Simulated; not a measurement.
Computed with DFT PBE, scalar-relativistic, plane waves, PAW. Settings: cutoff 420 eV, Γ-centred meshes spaced at most about 0.3 Å⁻¹, and about 0.25 Å⁻¹ or finer for metals (2π included), Gaussian smearing. No spin polarisation.

Temperature and zero-point effects are left out.

Two forms of Zr4Sb were relaxed alike.

A.

```
Zr Sb
1.0
     6.55115    0.00000    0.00000
     0.00000    6.55115    0.00000
     0.00000    0.00000    5.69567
Zr Sb
8 2
Direct
  0.65219 0.84781 0.26979
  0.84781 0.34781 0.26979
  0.15219 0.34781 0.73021
  0.84781 0.65219 0.73021
  0.65219 0.15219 0.73021
  0.34781 0.84781 0.73021
  0.34781 0.15219 0.26979
  0.15219 0.65219 0.26979
  0.50000 0.50000 0.00000
  0.00000 0.00000 0.00000
```

B.

```
Zr Sb
1.0
    -3.50671    3.50671    2.41144
     3.50671   -3.50671    2.41144
     3.50671    3.50671   -2.41144
Zr Sb
4 1
Direct
  0.50000 0.79911 0.29911
  0.50000 0.20089 0.70089
  0.79911 0.50000 0.29911
  0.20089 0.50000 0.70089
  0.00000 0.00000 0.00000
```

Problem. Which is lower in energy, and by how much?

Solution. A is lower, by 0.33 eV/atom. A has space group P4/nbm (No. 125), 24.4 Å³/atom and no gap on its mesh; B has space group I4/mmm (No. 139), 23.7 Å³/atom and no gap. Counting Zr atoms around Sb (those within 1.25 times the shortest such distance or 1.15 times the sum of covalent radii; a plus sign parts nearer from farther groups), A has Sb 8 and B has Sb 8+8. The lower one is the more open, so pressure narrows the difference. In A, Zr has 1 Zr at 2.82 Å, 2 Sb at 2.92 Å, 3 Zr at 3.19–3.29 Å and 7 Zr at 3.52–3.66 Å; Sb is surrounded by 8 Zr at 2.92 Å. In B, Zr has 7 Zr at 2.82–3.13 Å, 2 Sb at 3.20 Å and 2 Sb at 3.78 Å; Sb is surrounded by 8 Zr at 3.20 Å and 8 Zr at 3.78 Å. Both come from invented guesses.

These runs have no spin–orbit coupling, which can matter for Sb. Cells relaxed within their symmetry can be saddle points.
